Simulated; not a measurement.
ZrO2, a known structure type with other elements, at an estimated volume

```
CELL_PARAMETERS angstrom
0.00000 2.44567 2.44567
2.44567 0.00000 2.44567
2.44567 2.44567 0.00000
ATOMIC_POSITIONS crystal
Zr 0.00000 0.00000 0.00000
O 0.25000 0.25000 0.25000
O 0.75000 0.75000 0.75000
```

Method: r2SCAN, no spin polarisation; PAW, plane waves to 500 eV, 9×9×9 Γ-centred mesh, methfessel-paxton occupations (width 0.016 eV), atoms fixed.

- Formation energy: -3.55 eV an atom against the elements' usual phases (free molecules for gases, crystals otherwise, with no correction for O₂ or N₂), so it is bound against them; other compounds may still compete. Relaxing would lower it.
- Contacts: Zr–O at 2.12 Å: least valence density 0.62 e/Å³ and ELF 0.22 there. O–O at 2.45 Å: least valence density 0.24 e/Å³ and ELF 0.09 there, a closed-shell (ionic or weak) contact. Both are smooth PAW fields, read partly inside the augmentation spheres.
- Electronic structure: The gap is 4.24 eV, indirect (the least direct gap found is 4.76 eV).
- Band edges: Within 0.7 eV of the edges, the states project mainly on O p (95 %) below the gap and on Zr d (90 %) above it.

Origin: a known structure type with other elements, at an estimated volume, so it need not be a known compound. Caveats: atoms or cell far from equilibrium.

The run behind this (3 atoms in its input) needed 15 s on one thread (processor not recorded). The program was a development build.
